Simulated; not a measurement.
**PbI2: one input, then a changed one**

The cell was built from the fluorite type and relaxed in the same program, and has space group Fm-3m; it needn't be a known or the stable phase.

First run: DFT, PBE, all-electron LAPW, scalar-relativistic.

Command: `dft run input.yaml --threads 1 --pin off --max-ram 3072MiB --backend cpu --events-out ev --progress --plain --runs-dir out` The run took 47 s on 1 thread of Arm Neoverse V2 (shared host).

```yaml
crystal:
  lattice:
    - [0.0, 3.9825488685, 3.9825488685]
    - [3.9825488685, 0.0, 3.9825488685]
    - [3.9825488685, 3.9825488685, 0.0]
  atoms:
    - { symbol: Pb, position: [0.0, 0.0, 0.0] }
    - { symbol: I, position: [0.25, 0.25, 0.25] }
    - { symbol: I, position: [0.75, 0.75, 0.75] }
kpoints:
  mp_grid: { grid: [10, 10, 10] }
  band_path:
    path:
      - [0.0, 0.0, 0.0]
      - [0.5, 0.0, 0.5]
      - [0.625, 0.25, 0.625]
      - [0.375, 0.375, 0.75]
      - [0.0, 0.0, 0.0]
      - [0.5, 0.5, 0.5]
      - [0.5, 0.25, 0.75]
      - [0.5, 0.0, 0.5]
    npoints: 14
scf:
  occupations: { method: fermi_dirac, width: 0.05 }
hamiltonian:
  xc: pbe
  pseudopotentials: { kind: all_electron, lapw: { basis_error: 0.001 } }
output:
  forces: true
  stress: true
  eigenvalues: true
  populations: true
  dos: { projected: true, de: 0.2, e_range: [-14, 8] }
```

Result: converged; pressure 0.01 GPa; gap on the k mesh 1.69 eV; 9 SCF iterations.

Spin–orbit coupling is left out, though it moves levels of the heavy atoms by tenths of an eV or more.

A second run of a changed input logged this at its end:

```
Error: YAML parse error: error: line 27 column 7: hamiltonian.xc: unknown variant `PBE-sol`, expected one of `lda`, `lda-pw`, `pw92`, `pbe`, `pbesol`, `rpbe`, `revpbe`, `blyp`, `pbe0`, `revpbe0`, `b3lyp`, `b3lyp5`, `hse06`, `wpbeh`, `hiss`, `lc_wpbe`, `cam_b3lyp`, `hf`, `r2scan`, `r2scanh`, `r2scan0`, `r2scan50`
  --> <input>:27:7
   |
25 |   max_iter: 60
26 | hamiltonian:
27 |   xc: PBE-sol
   |       ^ hamiltonian.xc: unknown variant `PBE-sol`, expected one of `lda`, `lda-pw`, `pw92`, `pbe`, `pbesol`, `rpbe`, `revpbe`, `blyp`, `pbe0`, `revpbe0`, `b3lyp`, `b3lyp5`, `hse06`, `wpbeh`, `hiss`, `lc_wpbe`, `cam_b3lyp`, `hf`, `r2scan`, `r2scanh`, `r2scan0`, `r2scan50`
28 |   pseudopotentials: { kind: all_electron, lapw: { basis_error: 0.001 } …
29 | output:
   |
```

What was wrong with the input?

An unknown functional, by this change (others could give a like log):
```diff
@@ -23,6 +23,7 @@
 scf:
   occupations: { method: fermi_dirac, width: 0.05 }
+  max_iter: 60
 hamiltonian:
-  xc: pbe
+  xc: PBE-sol
   pseudopotentials: { kind: all_electron, lapw: { basis_error: 0.001 } }
 output:
@@ -31,4 +32,3 @@
   eigenvalues: true
   populations: true
-  dos: { projected: true, de: 0.2, e_range: [-14, 8] }
```
